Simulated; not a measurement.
# Li2B polymorphs, one row open

Theory: DFT PBE, scalar-relativistic, plane waves, PAW. Settings: cutoff 420 eV, Γ-centred meshes spaced at most about 0.3 Å⁻¹, and about 0.25 Å⁻¹ or finer for metals (2π included), Gaussian smearing. No spin polarisation.

All energies are static (0 K, no zero-point motion). Rows are sorted by volume; energies count from the lowest form computed. Coordination counts B atoms around Li (those within 1.25 times the shortest such distance or 1.15 times the sum of covalent radii; a plus sign parts nearer from farther groups; the shortest distance is added where it is long for a bond). The table shows 6 of 8 forms computed.

```
row                       form    source  atoms     coordination  V (Å³/atom)  gap on mesh (eV)  ΔE (meV/atom)
  1                     P6/mmm  invented      3             Li 6          8.9                 0            316
  2                       Immm  invented      3             Li 5          9.3                 0            370
  3                     I4/mmm  invented      3             Li 4         10.5                 0            382
  4                     I4/mcm  invented      6  Li 4 from 2.5 Å         11.1                 0              0
  5                   I4_1/amd  invented      6           Li 2+2         12.0                 0            440
  6  anti-fluorite type, Fm-3m  invented      3             Li 4         13.6                 0              ?
```

The cell of row 6:

Space group Fm-3m (No. 225). a = 5.471 Å, b = 5.471 Å, c = 5.471 Å, α = 90.00°, β = 90.00°, γ = 90.00°
| atom | site | symmetry | x | y | z |
| --- | --- | --- | --- | --- | --- |
| Li | 8c | -43m | 0.2500 | 0.7500 | 0.7500 |
| B | 4a | m-3m | 0.0000 | 0.0000 | 0.0000 |

Question: How far above the lowest form does the open row lie?

Answer: 0.76 eV/atom, which puts it above row 5, the highest in the table. Counting B atoms around Li, row 6 has Li 4 and the lowest form (row 4) has Li 4 from 2.5 Å. The lowest form (row 4) holds B–B chains (shortest 1.63 Å); in row 6 the shortest B–B distance is 3.87 Å.

An observed structure of this formula, if there is one, may be missing.

Cells relaxed within their symmetry can be saddle points. Some types were kept out of the candidates beforehand, so the set may lack a known form.
